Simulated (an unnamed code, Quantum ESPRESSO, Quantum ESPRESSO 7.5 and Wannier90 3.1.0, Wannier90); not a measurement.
**straight chain of alternating Al and N, spacing 1.73 Å: Wannier functions and conductance**

Aim: a Wannier model and the conductance steps that follow from it, for this wire: straight chain of alternating Al and N, spacing 1.73 Å.

Program: Quantum ESPRESSO 7.5 and Wannier90 3.1.0. Level of theory: plane-wave DFT, PBE, GBRV ultrasoft pseudopotentials (cross-check by the unnamed code with PAW datasets). Results are calculated unless marked as measured.

### 1. The structure

The cell holds 2 atoms: 1 Al and 1 N. Its edges and angles: a = 8.000 Å, b = 8.000 Å, c = 3.463 Å, α = 90.0°, β = 90.0°, γ = 90.0°. Vacuum lies along a and b. The structure's axis is c.

### 2. Ground state

Input file scf.in:

```
&control
  prefix = 'scf'
  outdir = './out'
  pseudo_dir = './pseudo'
  calculation = 'scf'
  tprnfor = .true.
/
&system
  ibrav = 0
  nat = 2
  ntyp = 2
  ecutwfc = 34
  ecutrho = 170
  occupations = 'smearing'
  smearing = 'mv'
  degauss = 0.005
/
&electrons
  conv_thr = 1e-07
  mixing_beta = 0.4
  electron_maxstep = 120
  mixing_mode = 'local-TF'
/
ATOMIC_SPECIES
  Al  26.9815  al_pbe_v1.uspp.F.UPF
  N   14.0070  n_pbe_v1.2.uspp.F.UPF
CELL_PARAMETERS angstrom
  8.00000000000000 0.00000000000000 0.00000000000000
  0.00000000000000 8.00000000000000 0.00000000000000
  0.00000000000000 0.00000000000000 3.46260000000000
ATOMIC_POSITIONS crystal
  Al  0.000000000000 0.000000000000 0.000000000000
  N   0.000000000000 0.000000000000 0.500000000000
K_POINTS automatic
  1 1 20 0 0 0
```

On the command line:

```bash
$ OMP_NUM_THREADS=1 mpirun -n 2 pw.x -nk 1 -in scf.in > scf.out
```

The program printed:

```text
Program PWSCF v.7.5 starts
[citation notice left out]

     Parallel version (MPI & OpenMP), running on       2 processor cores
     Number of MPI processes:                 2
     Threads/MPI process:                     1

     MPI processes distributed on     1 nodes
[...]
Current dimensions of program PWSCF are:
     Max number of different atomic species (ntypx) = 10
     Max number of k-points (npk) =  40000
     Max angular momentum in pseudopotentials (lmaxx) =  4
     Message from routine setup:
     using ibrav=0 with symmetry is DISCOURAGED, use correct ibrav instead

     R & G space division:  proc/nbgrp/npool/nimage =       2
     Subspace diagonalization in iterative solution of the eigenvalue problem:
     a serial algorithm will be used

     Parallelization info
     --------------------
     sticks:   dense  smooth     PW     G-vecs:    dense   smooth      PW
     Min        1546    1234    362                28015    20022    3192
     Max        1547    1235    363                28016    20023    3193
     Sum        3093    2469    725                56031    40045    6385

     Using Slab Decomposition

     bravais-lattice index     =            0
     lattice parameter (alat)  =      15.1178  a.u.
     unit-cell volume          =    1495.4741 (a.u.)^3
     number of atoms/cell      =            2
     number of atomic types    =            2
     number of electrons       =         8.00
     number of Kohn-Sham states=            8
     kinetic-energy cutoff     =      34.0000  Ry
     charge density cutoff     =     170.0000  Ry
     scf convergence threshold =      1.0E-07
     mixing beta               =       0.4000
     number of iterations used =            8  local-TF  mixing
     Exchange-correlation= SLA  PW   PBE  PBE
                           (   1   4   3   4   0   0   0)

     celldm(1)=  15.117809  celldm(2)=   0.000000  celldm(3)=   0.000000
     celldm(4)=   0.000000  celldm(5)=   0.000000  celldm(6)=   0.000000

     crystal axes: (cart. coord. in units of alat)
               a(1) = (   1.000000   0.000000   0.000000 )
               a(2) = (   0.000000   1.000000   0.000000 )
               a(3) = (   0.000000   0.000000   0.432825 )

     reciprocal axes: (cart. coord. in units 2 pi/alat)
               b(1) = (  1.000000  0.000000  0.000000 )
               b(2) = (  0.000000  1.000000  0.000000 )
               b(3) = (  0.000000  0.000000  2.310403 )

     PseudoPot. # 1 for Al read from file:
     ./pseudo/al_pbe_v1.uspp.F.UPF
     Pseudo is Ultrasoft + core correction, Zval =  3.0
     Generated by new atomic code, or converted to UPF format
     Using radial grid of  893 points,  3 beta functions with:
                l(1) =   0
                l(2) =   1
                l(3) =   2
     Q(r) pseudized with  8 coefficients,  rinner =    0.900   0.900   0.900
                                                       0.900   0.900

     PseudoPot. # 2 for N  read from file:
     ./pseudo/n_pbe_v1.2.uspp.F.UPF
     Pseudo is Ultrasoft + core correction, Zval =  5.0
     Generated by new atomic code, or converted to UPF format
     Using radial grid of  729 points,  4 beta functions with:
                l(1) =   0
                l(2) =   0
                l(3) =   1
                l(4) =   1
     Q(r) pseudized with  8 coefficients,  rinner =    0.900   0.900   0.900

     atomic species   valence    mass     pseudopotential
     Al                3.00    26.98150     Al( 1.00)
     N                 5.00    14.00700     N ( 1.00)

     16 Sym. Ops., with inversion, found

   Cartesian axes

     site n.     atom                  positions (alat units)
         1        Al     tau(   1) = (   0.0000000   0.0000000   0.0000000  )
         2        N      tau(   2) = (   0.0000000   0.0000000   0.2164125  )

     number of k points=    11  Marzari-Vanderbilt smearing, width (Ry)=  0.0050
                       cart. coord. in units 2pi/alat
        k(    1) = (   0.0000000   0.0000000   0.0000000), wk =   0.1000000
        k(    2) = (   0.0000000   0.0000000   0.1155201), wk =   0.2000000
        k(    3) = (   0.0000000   0.0000000   0.2310403), wk =   0.2000000
        k(    4) = (   0.0000000   0.0000000   0.3465604), wk =   0.2000000
        k(    5) = (   0.0000000   0.0000000   0.4620805), wk =   0.2000000
        k(    6) = (   0.0000000   0.0000000   0.5776006), wk =   0.2000000
        k(    7) = (   0.0000000   0.0000000   0.6931208), wk =   0.2000000
        k(    8) = (   0.0000000   0.0000000   0.8086409), wk =   0.2000000
        k(    9) = (   0.0000000   0.0000000   0.9241610), wk =   0.2000000
        k(   10) = (   0.0000000   0.0000000   1.0396812), wk =   0.2000000
        k(   11) = (   0.0000000   0.0000000  -1.1552013), wk =   0.1000000

     Dense  grid:    56031 G-vectors     FFT dimensions: (  64,  64,  27)

     Smooth grid:    40045 G-vectors     FFT dimensions: (  60,  60,  25)

     Estimated max dynamical RAM per process >      47.99 MB

     Estimated total dynamical RAM >      95.97 MB

     Initial potential from superposition of free atoms

     starting charge       7.9975, renormalised to       8.0000

     negative rho (up, down):  1.874E-05 0.000E+00
     Starting wfcs are    8 randomized atomic wfcs

     total cpu time spent up to now is        0.3 secs

     per-process dynamical memory:    33.8 Mb

     Self-consistent Calculation

     iteration #  1     ecut=    34.00 Ry     beta= 0.40
     Davidson diagonalization with overlap
     ethr =  1.00E-02,  avg # of iterations =  5.1

     total cpu time spent up to now is        0.8 secs

     total energy              =     -26.80639753 Ry
     estimated scf accuracy    <       1.41174715 Ry

     iteration #  2     ecut=    34.00 Ry     beta= 0.40
[...]
total energy              =     -26.73456042 Ry
     estimated scf accuracy    <       0.38347207 Ry

     iteration #  3     ecut=    34.00 Ry     beta= 0.40
[...]
total energy              =     -26.78154323 Ry
     estimated scf accuracy    <       0.04011451 Ry

     iteration #  4     ecut=    34.00 Ry     beta= 0.40
[...]
negative rho (up, down):  3.752E-04 0.000E+00

[...]
total energy              =     -26.77414237 Ry
     estimated scf accuracy    <       0.02549674 Ry

     iteration #  5     ecut=    34.00 Ry     beta= 0.40
[...]
total energy              =     -26.77848748 Ry
     estimated scf accuracy    <       0.00430707 Ry

     iteration #  6     ecut=    34.00 Ry     beta= 0.40
[...]
total energy              =     -26.77769135 Ry
     estimated scf accuracy    <       0.00245488 Ry

     iteration #  7     ecut=    34.00 Ry     beta= 0.40
[...]
negative rho (up, down):  3.642E-04 0.000E+00

[...]
total energy              =     -26.77805864 Ry
     estimated scf accuracy    <       0.00015816 Ry

     iteration #  8     ecut=    34.00 Ry     beta= 0.40
[...]
negative rho (up, down):  1.841E-04 0.000E+00

[...]
total energy              =     -26.77811895 Ry
     estimated scf accuracy    <       0.00015995 Ry

     iteration #  9     ecut=    34.00 Ry     beta= 0.40
[...]
negative rho (up, down):  6.908E-05 0.000E+00

[...]
total energy              =     -26.77813679 Ry
     estimated scf accuracy    <       0.00002483 Ry

     iteration # 10     ecut=    34.00 Ry     beta= 0.40
[...]
negative rho (up, down):  8.250E-05 0.000E+00

[...]
End of self-consistent calculation

          k = 0.0000 0.0000 0.0000 (  4961 PWs)   bands (ev):

   -16.6000  -6.6479  -5.1274  -5.1274  -2.1488   1.0939   1.7551   1.7551

          k = 0.0000 0.0000 0.1155 (  4981 PWs)   bands (ev):

   -16.5878  -6.7271  -5.1094  -5.1094  -2.0734   1.1340   1.7469   1.7469

          k = 0.0000 0.0000 0.2310 (  4976 PWs)   bands (ev):

   -16.5519  -6.9447  -5.0557  -5.0557  -1.8646   1.2526   1.7147   1.7147

          k = 0.0000 0.0000 0.3466 (  4980 PWs)   bands (ev):

   -16.4946  -7.2563  -4.9689  -4.9689  -1.5603   1.4441   1.6365   1.6365

          k = 0.0000 0.0000 0.4621 (  4996 PWs)   bands (ev):

   -16.4199  -7.6149  -4.8529  -4.8529  -1.1969   1.4872   1.4872   1.6984

          k = 0.0000 0.0000 0.5776 (  4984 PWs)   bands (ev):

   -16.3338  -7.9810  -4.7140  -4.7140  -0.7999   1.2594   1.2594   2.0006

[...]
the Fermi energy is    -2.9034 ev

!    total energy              =     -26.77813969 Ry
     estimated scf accuracy    <       0.00000009 Ry
     smearing contrib. (-TS)   =      -0.00000000 Ry
     internal energy E=F+TS    =     -26.77813969 Ry

     The total energy is F=E-TS. E is the sum of the following terms:
     one-electron contribution =     -40.63941719 Ry
     hartree contribution      =      22.19874256 Ry
     xc contribution           =      -9.52648807 Ry
     ewald contribution        =       1.18902302 Ry

     convergence has been achieved in  10 iterations

     negative rho (up, down):  8.250E-05 0.000E+00

     Forces acting on atoms (cartesian axes, Ry/au):

     atom    1 type  1   force =     0.00000000    0.00000000    0.00000000
     atom    2 type  2   force =     0.00000000    0.00000000    0.00000000

     Total force =     0.000000     Total SCF correction =     0.000000

[...]
=------------------------------------------------------------------------------=
   JOB DONE.
=------------------------------------------------------------------------------=
```

Run time: 4.4 s. Hardware: 2 MPI ranks of Arm Neoverse V2, shared host; peak memory 0.18 GiB.

Read from the output:

| Item | Value |
| --- | --- |
| free energy | -364.3352 eV |
| Fermi energy | -2.903 eV |

The run needed 10 iterations to bring the estimated error under 1e-07 Ry.

### 3. Full uniform mesh without symmetry

Wannier90 needs the states on a whole uniform mesh, listed point by point, without symmetry.

nscf.in, as its differences from the input of step 2:

```diff
@@ -1,7 +1,6 @@
 &control
-  prefix = 'scf'
+  prefix = 'nscf'
   outdir = './out'
   pseudo_dir = './pseudo'
-  calculation = 'scf'
-  tprnfor = .true.
+  calculation = 'nscf'
 /
@@ -16,5 +15,8 @@
   degauss = 0.005
+  nosym = .true.
+  noinv = .true.
+  nbnd = 18
 /
 &electrons
-  conv_thr = 1e-07
+  conv_thr = 1e-09
   mixing_beta = 0.4
@@ -22,2 +24,3 @@
   mixing_mode = 'local-TF'
+  diago_full_acc = .true.
 /
@@ -33,3 +36,13 @@
   N   0.000000000000 0.000000000000 0.500000000000
-K_POINTS automatic
-  1 1 20 0 0 0
+K_POINTS crystal
+10
+  0.0000000000 0.0000000000 0.0000000000 0.1
+  0.0000000000 0.0000000000 0.1000000000 0.1
+  0.0000000000 0.0000000000 0.2000000000 0.1
+  0.0000000000 0.0000000000 0.3000000000 0.1
+  0.0000000000 0.0000000000 0.4000000000 0.1
+  0.0000000000 0.0000000000 0.5000000000 0.1
+  0.0000000000 0.0000000000 0.6000000000 0.1
+  0.0000000000 0.0000000000 0.7000000000 0.1
+  0.0000000000 0.0000000000 0.8000000000 0.1
+  0.0000000000 0.0000000000 0.9000000000 0.1
```

On the command line:

```bash
$ cp -r out/scf.save out/nscf.save
$ cp out/scf.xml out/nscf.xml
$ OMP_NUM_THREADS=1 mpirun -n 2 pw.x -nk 1 -in nscf.in > nscf.out
```

The program printed:

```text
[banner, memory and clock lines left out]
Program PWSCF v.7.5 starts
[citation notice left out]

[...]
bravais-lattice index     =            0
     lattice parameter (alat)  =      15.1178  a.u.
     unit-cell volume          =    1495.4741 (a.u.)^3
     number of atoms/cell      =            2
     number of atomic types    =            2
     number of electrons       =         8.00
     number of Kohn-Sham states=           18
     kinetic-energy cutoff     =      34.0000  Ry
     charge density cutoff     =     170.0000  Ry
     Exchange-correlation= SLA  PW   PBE  PBE
                           (   1   4   3   4   0   0   0)

[...]
PseudoPot. # 1 for Al read from file:
     ./pseudo/al_pbe_v1.uspp.F.UPF
     Pseudo is Ultrasoft + core correction, Zval =  3.0
     Generated by new atomic code, or converted to UPF format
     Using radial grid of  893 points,  3 beta functions with:
                l(1) =   0
                l(2) =   1
                l(3) =   2
     Q(r) pseudized with  8 coefficients,  rinner =    0.900   0.900   0.900
                                                       0.900   0.900

     PseudoPot. # 2 for N  read from file:
     ./pseudo/n_pbe_v1.2.uspp.F.UPF
     Pseudo is Ultrasoft + core correction, Zval =  5.0
     Generated by new atomic code, or converted to UPF format
     Using radial grid of  729 points,  4 beta functions with:
                l(1) =   0
                l(2) =   0
                l(3) =   1
                l(4) =   1
     Q(r) pseudized with  8 coefficients,  rinner =    0.900   0.900   0.900

     atomic species   valence    mass     pseudopotential
     Al                3.00    26.98150     Al( 1.00)
     N                 5.00    14.00700     N ( 1.00)

     No symmetry found

[...]
number of k points=    10  Marzari-Vanderbilt smearing, width (Ry)=  0.0050
[...]
Dense  grid:    56031 G-vectors     FFT dimensions: (  64,  64,  27)

     Smooth grid:    40045 G-vectors     FFT dimensions: (  60,  60,  25)

     The potential is recalculated from file :
     ./out/nscf.save/charge-density

     negative rho (up, down):  8.250E-05 0.000E+00
     Starting wfcs are    8 randomized atomic wfcs +   10 random wfcs

     Band Structure Calculation
     Davidson diagonalization with overlap

     ethr =  1.25E-11,  avg # of iterations = 55.8

     End of band structure calculation

          k = 0.0000 0.0000 0.0000 (  4961 PWs)   bands (ev):

   -16.6007  -6.6488  -5.1283  -5.1283  -2.1505   1.0920   1.7540   1.7540
     1.7684   3.0379   4.0425   4.0425   4.0915   6.4840   6.8569   6.8569
     7.3937   8.6113

          k = 0.0000 0.0000 0.2310 (  4976 PWs)   bands (ev):

   -16.5525  -6.9457  -5.0566  -5.0566  -1.8662   1.2509   1.7136   1.7136
     1.8930   3.1610   4.0144   4.0144   4.2226   6.5316   6.5316   6.5996
     7.4516   8.7193

[...]
the Fermi energy is    -3.1069 ev
     (compare with:    -2.9034 eV, computed in scf)

[...]
```

It took 6.1 s on 2 MPI ranks; peak memory 0.13 GiB; 12 s of CPU time.

Numbers from this step:

```
Fermi energy : -3.107 eV
```

The program's own clock; routines nest. Time by routine:

| routine | wall time (s) | calls |
| --- | --- | --- |
| PWSCF | 5.58 | 1 |
| electrons | 5.35 | 1 |
| c_bands | 5.35 | 1 |
| cegterg | 5.19 | 34 |
| h_psi | 3.9 | 602 |
| vloc_psi | 3.67 | 602 |
| fftw | 3.37 | 10748 |
| cdiaghg | 0.16 | 568 |
| init_run | 0.15 | 1 |
| h_psi:calbec | 0.11 | 602 |
| calbec | 0.11 | 602 |
| add_vuspsi | 0.1 | 602 |
| s_psi | 0.09 | 602 |
| hinit0 | 0.07 | 1 |

(Continued in part 2 of 5.)

[Logs are printed without paths, hosts, clocks, repeated set-up lines and the standing remarks that a program may print on its own settings, such as how far it seeks lower states.]

[Hosts, paths, dates, database ids (printed as entryN), source tags and the programs' standing remarks are cut or masked in the printed files.]

[Maps of the electrostatic potential energy from the unnamed code leave out the sawtooth potential of an applied field or a dipole correction, so their vacuum need not be flat; planar profiles and work functions include it.]
